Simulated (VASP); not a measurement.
A run of VASP 6.6.1 is set up as follows.

INCAR

```
SYSTEM = InP
PREC = Accurate ; ENCUT = 500
EDIFF = 1E-6 ; ISMEAR = 0
SIGMA = 0.02 ; LREAL = .False.
LASPH = .True. ; NELM = 120
ALGO = Normal ; ISIF = 2
LWAVE = .False. ; LCHARG = .True.
GGA = PE ; LELF = .True.
LVHAR = .True. ; NBANDS = 16
GGA_COMPAT = .False.
```

Contents of KPOINTS:

```
Automatic mesh
0
Gamma
  10 10 10
  0 0 0
```

The input POSCAR:

```
InP
1.0
    0.0000000000      2.9797960628      2.9797960628
    2.9797960628      0.0000000000      2.9797960628
    2.9797960628      2.9797960628      0.0000000000
In P
1 1
Direct
    0.0000000000      0.0000000000      0.0000000000
    0.2500000000      0.2500000000      0.2500000000
```

Potentials or basis: VASP PAW PBE potentials, release 64 (In_d, P).

Run with:

```console
$ cat potpaw_PBE.64/In_d/POTCAR potpaw_PBE.64/P/POTCAR > POTCAR
$ mpirun -np 1 vasp_std > vasp.out
```

(1) What does it give for the band gap on the k mesh?

(2) Estimate the pressure.

Answers

(1) 0.44 eV.

(2) -0.1 GPa.

Caveat: semilocal functionals underestimate gaps, and a narrow one can read as zero; spin-orbit coupling is left out, which moves the levels of the heavy elements.

**The experiment to reproduce.**

From a printed reference work, data compilation, for a bulk crystal of InP at 1.6 K: band gap 1.4236 eV (direct).

A measured gap of InP is 1.4236 eV (direct; 1.6 K; a printed reference work, data compilation); the calculated 0.44 eV misses it by -0.98 eV. Spin-orbit coupling on In is left out. The value is that of PBE, without temperature or zero-point motion. Semilocal functionals fall short of measured gaps as a rule.

Run time: the PBE single point behind this (2 atoms in its input) took 40 s of wall time on one MPI rank of Intel Xeon 8481C. The host was shared with other jobs, which can slow a run.
